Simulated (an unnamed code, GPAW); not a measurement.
## Ballistic transport through BN in line between two Pb chains, from relaxation to T(E)

Wanted: T(E) of BN in line between two Pb chains at a relaxed geometry in two programs, beside the unrelaxed structure.

Main program and level: GPAW 26.7.0 and the unnamed code; unnamed-code plane waves; relaxation of the junction with the lead ends held; PAW set soft_1, in the first sound run; inputs show where later runs differ.

This is a report of a sequence of runs, with most program output left out.

### Step 1. Starting point

The cell holds 14 atoms: 12 Pb, 1 B and 1 N. Its edges and angles: a = 9.000 Å, b = 9.000 Å, c = 37.425 Å, α = 90.0°, β = 90.0°, γ = 90.0°. Regions: left lead, 6 atoms (6 Pb); channel, 2 atoms (1 B and 1 N); right lead, 6 atoms (6 Pb). Vacuum lies along a and b. The structure is stacked along c, and the current runs across the ab planes.

### Step 2. Relaxation

Transmission follows bond lengths closely, so the atoms between the held lead ends are relaxed first, from a slightly shaken start that lets symmetry break.

File input.yaml:

```yaml
crystal:
  lattice:
    - [9.0, 0.0, 0.0]
    - [0.0, 9.0, 0.0]
    - [0.0, 0.0, 37.425]
  atoms:
    - { symbol: Pb, position: [0.5, 0.5, 0.038744155] }
    - { symbol: Pb, position: [0.5, 0.5, 0.1162324649] }
    - { symbol: Pb, position: [0.5, 0.5, 0.1937207749] }
    - { symbol: Pb, position: [0.5, 0.5, 0.2712090848] }
    - { symbol: Pb, position: [0.5023183992, 0.4967350861, 0.3474360799] }
    - { symbol: Pb, position: [0.4902500981, 0.4988225595, 0.42718579] }
    - { symbol: B, position: [0.5001102421, 0.5017061468, 0.4857607788] }
    - { symbol: "N", position: [0.4970595138, 0.5088409557, 0.5184393521] }
    - { symbol: Pb, position: [0.5012451769, 0.5091319361, 0.5737227102] }
    - { symbol: Pb, position: [0.5003809817, 0.4982937349, 0.6515707627] }
    - { symbol: Pb, position: [0.5, 0.5, 0.7287909152] }
    - { symbol: Pb, position: [0.5, 0.5, 0.8062792251] }
    - { symbol: Pb, position: [0.5, 0.5, 0.8837675351] }
    - { symbol: Pb, position: [0.5, 0.5, 0.961255845] }
kpoints:
  mp_grid: { grid: [1, 1, 2] }
hamiltonian:
  xc: pbe
  pseudopotentials: { kind: paw, paw: { folder: soft_1 } }
scf:
  occupations: { method: fermi_dirac, width: 0.1 }
relax:
  f_tol: 0.03
  max_steps: 80
  constraints: [{ sites: [0, 1, 2, 3, 10, 11, 12, 13] }]
```

Command:

```console
$ dft run input.yaml --threads 4 --pin off --max-ram 8192MiB --backend cpu --events-out ev --progress --plain --runs-dir out
```

Elapsed: 2.3 min, on 4 threads of Intel Xeon Platinum 8375C at 2.90GHz (Ice Lake), shared host; peak memory 3.6 GiB; 8.3 min of CPU time.

Relaxation path:

```tsv
step	energy less that of the first step (eV)	largest force component (eV/Å)
1	0.0000	3.5105
2	-0.2794	0.8701
3	-0.4401	0.5694
4	-0.6193	0.4900
5	-0.7757	0.2519
6	-0.8951	0.2488
7	-0.9608	0.2802
8	-1.0015	0.2841
9	-1.0234	0.1433
10	-1.0319	0.0852
11	-1.0318	0.2956
12	-1.0319	0.0848
13	-1.0318	0.2958
14	-1.0351	0.0523
15	-1.0361	0.0206
16	-1.0361	0.0207
17	-1.0363	0.0277
```

Relaxation steps 11, 13 were tried and not accepted.

The atoms that moved most (Å):

```tsv
atom	dx	dy	dz	length
Pb9	0.881	0.503	-0.662	1.211
Pb6	-0.959	-0.168	-0.575	1.131
Pb5	0.805	0.212	-0.011	0.833
B7	-0.054	0.047	-0.591	0.595
N8	0.138	0.059	-0.530	0.551
Pb10	0.314	0.263	0.006	0.409
```

This step gave:

| Item | Value |
| --- | --- |
| free energy | -143429.4718 eV |
| smearing term TS | 0.5301 eV |
| symmetry operations | 1 |

The relaxation lowered the energy of the cell by 1.04 eV.

### Step 3. Plane-wave reference (PBE)

A plane-wave run comes first: its basis does not favour the atoms, so it serves as the reference for the orbital bases.

This step: unnamed-code plane waves; Landauer transmission by layers, zero bias; PAW set soft_1 (unnamed code).

File input.yaml:

```yaml
crystal:
  lattice:
    - [9.0, 0.0, 0.0]
    - [0.0, 9.0, 0.0]
    - [0.0, 0.0, 37.425]
  atoms:
    - { symbol: Pb, position: [0.5, 0.5, 0.038744155] }
    - { symbol: Pb, position: [0.5, 0.5, 0.1162324649] }
    - { symbol: Pb, position: [0.5, 0.5, 0.1937207749] }
    - { symbol: Pb, position: [0.5, 0.5, 0.2712090848] }
    - { symbol: Pb, position: [0.5918088513, 0.5202865631, 0.3471291841] }
    - { symbol: Pb, position: [0.3836468704, 0.4801157521, 0.4118085675] }
    - { symbol: B, position: [0.4941257956, 0.5069779883, 0.4699698971] }
    - { symbol: "N", position: [0.5123773831, 0.5153603595, 0.5042754627] }
    - { symbol: Pb, position: [0.5991248612, 0.5650430549, 0.5560360793] }
    - { symbol: Pb, position: [0.5352188567, 0.5275418429, 0.6517189764] }
    - { symbol: Pb, position: [0.5, 0.5, 0.7287909152] }
    - { symbol: Pb, position: [0.5, 0.5, 0.8062792251] }
    - { symbol: Pb, position: [0.5, 0.5, 0.8837675351] }
    - { symbol: Pb, position: [0.5, 0.5, 0.961255845] }
kpoints:
  mp_grid: { grid: [1, 1, 2] }
hamiltonian:
  xc: pbe
  pseudopotentials: { kind: paw, paw: { folder: soft_1 } }
scf:
  occupations: { method: fermi_dirac, width: 0.1 }
output:
  transmission:
    leads: [[0, 1]]
    e_range: [-2, 2]
    de: 0.025
    kmesh: [1, 1]
    reduced_basis: true
  write_potential: true
  write_density: true
  volumetric_format: npy
  elf: true
```

It took 82 s on 4 threads; peak memory 3.6 GiB; 3.7 min of CPU time.

This step gave:

- free energy: -143429.4716 eV
- lead level: 0 eV from the Fermi level
- transmission at the Fermi level (one spin): 0.6333
- open channels of the lead at the Fermi level (one spin): 3
- step of the potential along the lead: 34.7 meV
- offset of the lead: 0 Å
- filling of the lead less its bulk value, in size: 8.1 meV
- conductance: 0.6328 G₀

One spin. Transmission, zone mean against energy, zero at the Fermi level:

energy (eV), transmission, zone mean and a bar:
```
   -2.000       0.00 
   -1.800       0.00 
   -1.600       0.00 
   -1.400       0.00 
   -1.200       0.00 
   -1.000       0.01 
   -0.800       0.03 #
   -0.600       0.08 ##
   -0.400       0.16 ####
   -0.200       0.35 #########
    0.000       0.63 ################
    0.200       0.92 #######################
    0.400       1.20 ##############################
    0.450       1.22 ##############################
    0.600       1.05 ##########################
    0.800       0.64 ################
    1.000       0.36 #########
    1.200       0.22 #####
    1.400       0.14 ###
    1.600       0.10 ##
    1.800       0.08 ##
    2.000       0.08 ##
```

One spin. Open channels, zone mean against energy, zero at the Fermi level:

energy (eV), open channels, zone mean and a bar from the least value:
```
   -2.000       1.00 
   -1.900       1.00 
   -1.800       1.00 
   -1.700       1.00 
   -1.600       1.00 
   -1.500       1.00 
   -1.400       1.00 
   -1.300       1.00 
   -1.200       1.00 
   -1.100       1.00 
   -1.000       1.00 
   -0.900       1.00 
   -0.800       1.00 
   -0.700       1.00 
   -0.600       3.00 ##############################
   -0.500       3.00 ##############################
   -0.400       3.00 ##############################
   -0.300       3.00 ##############################
   -0.200       3.00 ##############################
   -0.100       3.00 ##############################
    0.000       3.00 ##############################
    0.100       3.00 ##############################
    0.200       3.00 ##############################
    0.300       3.00 ##############################
    0.400       3.00 ##############################
    0.500       3.00 ##############################
    0.600       3.00 ##############################
    0.700       3.00 ##############################
    0.800       3.00 ##############################
    0.900       3.00 ##############################
    1.000       3.00 ##############################
    1.100       3.00 ##############################
    1.200       3.00 ##############################
    1.300       3.00 ##############################
    1.400       3.00 ##############################
    1.500       3.00 ##############################
    1.600       3.00 ##############################
    1.700       3.00 ##############################
    1.800       3.00 ##############################
    1.900       3.00 ##############################
    2.000       3.00 ##############################
```

Crystal 0, spin -, k parallel (0, 0); distinct values, listed up to 1.5 1/Å. The Im kz of the slowest decaying states by energy, zero at the Fermi level:

```tsv
energy (eV)	decay 1 (Å⁻¹)	decay 2 (Å⁻¹)	decay 3 (Å⁻¹)	decay 4 (Å⁻¹)
-2.000	0.515	0.515	1.16	1.29
-1.800	0.476	0.476	1.13	1.27
-1.600	0.433	0.433	1.11	1.25
-1.400	0.384	0.384	1.08	1.22
-1.200	0.326	0.326	1.06	1.20
-1.000	0.254	0.255	1.03	1.18
-0.800	0.150	0.151	1.01	1.16
-0.600	0.980	1.13	1.19	1.19
-0.400	0.952	1.11	1.18	1.18
-0.200	0.923	1.08	1.16	1.16
0.000	0.893	1.06	1.14	1.14
0.200	0.862	1.03	1.12	1.16
0.400	0.830	1.01	1.10	1.10
0.600	0.797	0.981	1.07	1.07
0.800	0.762	0.953	1.05	1.05
1.000	0.726	0.924	1.03	1.03
1.200	0.688	0.895	1.01	1.01
1.400	0.647	0.865	0.985	0.985
1.600	0.604	0.833	0.960	0.961
1.800	0.558	0.800	0.936	0.936
2.000	0.507	0.766	0.910	0.910
```

Crystal 0, spin -, k parallel (0, 0). Table of Re kz of states that move upwards by energy, zero at the Fermi level:

```tsv
energy (eV)	channel 1 (Å⁻¹)	channel 2 (Å⁻¹)	channel 3 (Å⁻¹)
-2.000	-0.989	-	-
-1.900	-0.975	-	-
-1.800	-0.962	-	-
-1.700	-0.950	-	-
-1.600	-0.938	-	-
-1.500	-0.927	-	-
-1.400	-0.917	-	-
-1.300	-0.907	-	-
-1.200	-0.897	-	-
-1.100	-0.887	-	-
-1.000	-0.878	-	-
-0.900	-0.869	-	-
-0.800	-0.859	-	-
-0.700	-0.851	-	-
-0.600	-0.842	0.143	0.144
-0.500	-0.833	0.206	0.206
-0.400	-0.825	0.254	0.254
-0.300	-0.816	0.294	0.295
-0.200	-0.808	0.330	0.331
-0.100	-0.800	0.363	0.363
0.000	-0.791	0.393	0.393
0.100	-0.783	0.421	0.422
0.200	-0.775	0.448	0.449
0.300	-0.767	0.474	0.474
0.400	-0.760	0.498	0.499
0.500	-0.752	0.522	0.522
0.600	-0.744	0.545	0.545
0.700	-0.736	0.567	0.567
0.800	-0.729	0.588	0.589
0.900	-0.721	0.609	0.610
1.000	-0.713	0.630	0.630
1.100	-0.706	0.650	0.650
1.200	-0.699	0.670	0.670
1.300	-0.691	0.690	0.690
1.400	-0.684	0.709	0.709
1.500	-0.676	0.728	0.729
1.600	-0.669	0.748	0.748
1.700	-0.662	0.767	0.767
1.800	-0.655	0.786	0.786
1.900	-0.647	0.805	0.805
2.000	-0.640	0.824	0.825
```

The electrostatic potential energy of an electron (with the applied field's), less the Fermi level, planar mean oscillates, so the rows of the table below give means over windows of 2.85 Å about each position, cut where the curve ends. Its maxima inside the range that stand out by 2 % of the span (Å: eV): 2.9: 3.86, 5.8: 3.86, 8.6: 3.81, 11.5: 3.77, 14.2: 3.36, 16.8: 3.68, 18.3: 3.73, 19.4: 3.48, 22.7: 3.59, 25.9: 3.81, 28.7: 3.85, 31.6: 3.84, 34.5: 3.87. Its minima: 1.5: 1.98, 4.4: 2.00, 7.3: 1.98, 10.1: 1.92, 13.0: 1.85, 15.4: 1.81, 17.5: 3.12, 19.0: 3.21, 20.8: 1.39, 24.4: 1.74, 27.3: 2.00, 30.1: 1.96, 33.0: 2.00, 36.0: 1.99.

The electrostatic potential energy of an electron (with the applied field's), less the Fermi level, planar mean by z; means over each step:

```tsv
z (Å)	electrostatic potential energy of an electron (with the applied field's), less the Fermi level, planar mean (eV)
1.43	2.91
4.28	2.92
7.13	2.90
9.98	2.85
12.83	2.75
15.68	2.72
18.53	3.35
21.38	2.45
24.23	2.67
27.08	2.91
29.93	2.89
32.78	2.92
35.62	2.92
```

The valence density, planar mean oscillates, so the rows of the table below give means over windows of 2.92 Å about each position, cut where the curve ends. Its maxima inside the range that stand out by 2 % of the span (Å: e/Å³): 1.5: 0.135, 4.4: 0.135, 7.3: 0.134, 10.1: 0.134, 13.0: 0.135, 15.4: 0.134, 18.9: 0.0614, 20.8: 0.133, 24.4: 0.135, 27.3: 0.134, 30.1: 0.134, 33.0: 0.135, 36.0: 0.135. Its minima: 2.9: 0.0144, 5.8: 0.0144, 8.6: 0.0148, 11.5: 0.0159, 14.2: 0.0241, 16.7: 0.0199, 19.7: 0.0244, 22.5: 0.00631, 25.9: 0.0156, 28.8: 0.0147, 31.6: 0.0143, 34.5: 0.0145.

Table of valence density, planar mean by z; means over each step:

```tsv
z (Å)	valence density, planar mean (e/Å³)
1.46	0.0593
4.38	0.0593
7.30	0.0593
10.22	0.0595
13.14	0.0625
16.06	0.0607
18.98	0.0430
21.90	0.0469
24.82	0.0594
27.74	0.0595
30.66	0.0593
33.58	0.0594
36.50	0.0720
```

ELF in the ca plane at fractional y = 0.500, with atoms of Pb and B and N within 0.2 Å of it. It is the smooth field of the valence electrons, not physical close to the nuclei.

Ten even steps from '0' (0.00) to '9' (0.92), each cell a mean:
```
00000000000000000000000000000000000000000000
00000000000000000000000000000000000000000000
00001111110000000000000000011111000000000000
00112222221000000000000000123332100000111111
11123444432100000000000000134444210001222222
11234555444310000000000000234555410012333333
22234544444421000011111111234445521123444443
33334444444432000233333332234455531134444444
33334431134442112566555664234345431244444444
44333420024443213788668887433334432344323434
13433331134443224898359768623444432444101333
01443344444433333797139637832444333444201333
02444333333434433598229878842233333444433434
34444322223443113379547888731122223454444334
44454321123441003357655666521011223444443334
44444210024553114434433333210001112333333334
44432100014655445432111111100000011222222233
22221000014665555531000000000000001111112223
11110000013566666531000000000000000000011122
00000000002466666421000000000000000000000111
00000000001245554320000000000000000000000000
00000000000123333210000000000000000000000000
00000000000000111100000000000000000000000000
00000000000000000000000000000000000000000000
```
Columns run along c (16.0 Å, from fractional 0.27 to 0.70 of the cell), rows up along a (9.0 Å). Atoms in or near the plane, at fractional coordinates: Pb at (0.35, 0.59), Pb at (0.41, 0.38), B at (0.47, 0.49), N at (0.50, 0.51).

Valence density in the ca plane at fractional y = 0.500, with atoms of Pb and B and N within 0.2 Å of it. It is the smooth field of the valence electrons, not physical close to the nuclei.

Ten steps, logarithmic in the rise over the least value, from '0' (0.0 e/Å³) to '9' (7.1 e/Å³), each cell a mean:
```
00000000000000000000000000000000000000000000
00000000000000000000000000000000000000000000
00000000000000000000000000000000000000000000
00000000000000000000000000000000000000000000
00000000000000000000000000000000000000000000
00000000001111110000000000000000111110000000
00000000112343321000000000000001233321000011
11111111123566531100000000011112455532101122
11223332235798752100000111222323577642111345
22356653336899853111111223345544688753112468
33478875335799753222122344567764577642123589
43589986434577543334333454678874445432113579
33579986322344333467644454577763222211112467
33467764221122224689864444445532111100011245
22234442110001124799974332222211000000001122
11112221100000124689864211111000000000000001
00000100000000013467642100000000000000000000
00000000000000001234321000000000000000000000
00000000000000000122210000000000000000000000
00000000000000000000000000000000000000000000
00000000000000000000000000000000000000000000
00000000000000000000000000000000000000000000
00000000000000000000000000000000000000000000
00000000000000000000000000000000000000000000
```
Columns run along c (16.0 Å, from fractional 0.23 to 0.65 of the cell), rows up along a (9.0 Å). Atoms in or near the plane, at fractional coordinates: Pb at (0.27, 0.50), Pb at (0.35, 0.59), Pb at (0.41, 0.38), B at (0.47, 0.49), N at (0.50, 0.51).

Electrostatic potential energy in the ca plane at fractional y = 0.500, with atoms of Pb and B and N within 0.2 Å of it. With pseudopotentials it is smooth inside the atoms' cores, unlike the true potential.

Ten even steps from '0' (-44 eV) to '9' (2 eV), each cell a mean:
```
99999999999999999999999999999999999999999999
99999999999999999999999999999999999999999999
99999999999999999999999999999999999999999999
99999999999999999999999999999999999999999999
99999999999999999999999999999999999999999999
99999999999999999999999999999999988999999999
99999999999877899999999999999999877889999999
99999999997411479999999999999998643578999988
99987788984000058999999999999997300158999864
89852247873010048999999988887787200058998610
88610004884000058999999842541157410268998400
78401102787311478876788610110048754689998400
78500003898766888621268610242269888889998620
88730026899989987200027864688899999999999875
99876578999999996101016888999999999999999988
99998899999999997200027999999999999999999999
99999999999999998621268999999999999999999999
99999999999999999877789999999999999999999999
99999999999999999999999999999999999999999999
99999999999999999999999999999999999999999999
99999999999999999999999999999999999999999999
99999999999999999999999999999999999999999999
99999999999999999999999999999999999999999999
99999999999999999999999999999999999999999999
```
Columns run along c (16.0 Å, from fractional 0.23 to 0.65 of the cell; values clipped at the 3rd and 97th percentile), rows up along a (9.0 Å). Atoms in or near the plane, at fractional coordinates: Pb at (0.27, 0.50), Pb at (0.35, 0.59), Pb at (0.41, 0.38), B at (0.47, 0.49), N at (0.50, 0.51).

The largest of the program's own error estimates on the conductance is 15 %. T at the Fermi level is 0.633; the potential still steps by 34.7 meV from one lead period to the next, more than the program accepts for a lead, so the cell is too short for a firm reference, and the program's own error estimates apply.

(Continued in part 2 of 3.)

[Logs are printed without paths, hosts, clocks, repeated set-up lines and the standing remarks that a program may print on its own settings, such as how far it seeks lower states.]

[Hosts, paths, dates, database ids (printed as entryN), source tags and the programs' standing remarks are cut or masked in the printed files.]
